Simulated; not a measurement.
An input (plane waves, PAW) for HfAs, relaxed from a wurtzite start to space group P6_3/mmc (read at 0.02 Å) that has something wrong with it:

```yaml
crystal:
  lattice:
    - [4.595422425821, 0.0, 0.0]
    - [-2.297711212911, 3.979752561882, 0.0]
    - [0.0, 0.0, 5.3190151084]
  atoms:
    - { symbol: Hf, position: [0.6666666666667, 0.3333333333333, 0.0626] }
    - { symbol: Hf, position: [0.3333333333333, 0.6666666666667, 0.5626] }
    - { symbol: As, position: [0.6666666666667, 0.3333333333333, 0.5626] }
    - { symbol: As, position: [0.3333333333333, 0.6666666666667, 0.0626] }
basis:
  ecutwfc: 420
  ecutrho_ratio: 4
kpoints:
  mp_gri: { grid: [10, 10, 6] }
hamiltonian:
  xc: pbe
scf:
  occupations: { method: gaussian, width: 0.05 }
  max_iter: 80
output:
  forces: true
  stress: true
```

Launched as:
```sh
dft run input.yaml --threads 2 --pin off --max-ram 2662MiB --backend cpu --events-out ev --progress --plain --runs-dir out
```

Q: What is wrong with it?

A: A misspelt key. Against the sound input: kpoints.mp_grid: "mp_grid" → "mp_gri" (the cap on iterations is only a precaution).

What the program printed:

```
Error: YAML parse error: error: line 15 column 3: unknown field `mp_gri`, expected one of mp_grid, list, band_path, initial_grid, further_shifts
  --> <input>:15:3
   |
```

The input was refused before any iteration. Cost: 0.03 s on 2 threads of Arm Neoverse V1 (shared host), peak memory 0.02 GiB. The run before the change (PBE, 420 eV, 10×10×6 mesh) gave:

| run | P (GPa) | gap on the mesh (eV) | cell moment (μB) | largest force component (eV/Å) |
| --- | --- | --- | --- | --- |
| sound | 0.0 | metal | – | 0.000 |

The cell came from substitution into a structure type; no database entry of this phase was matched, which doesn't show that none exists.
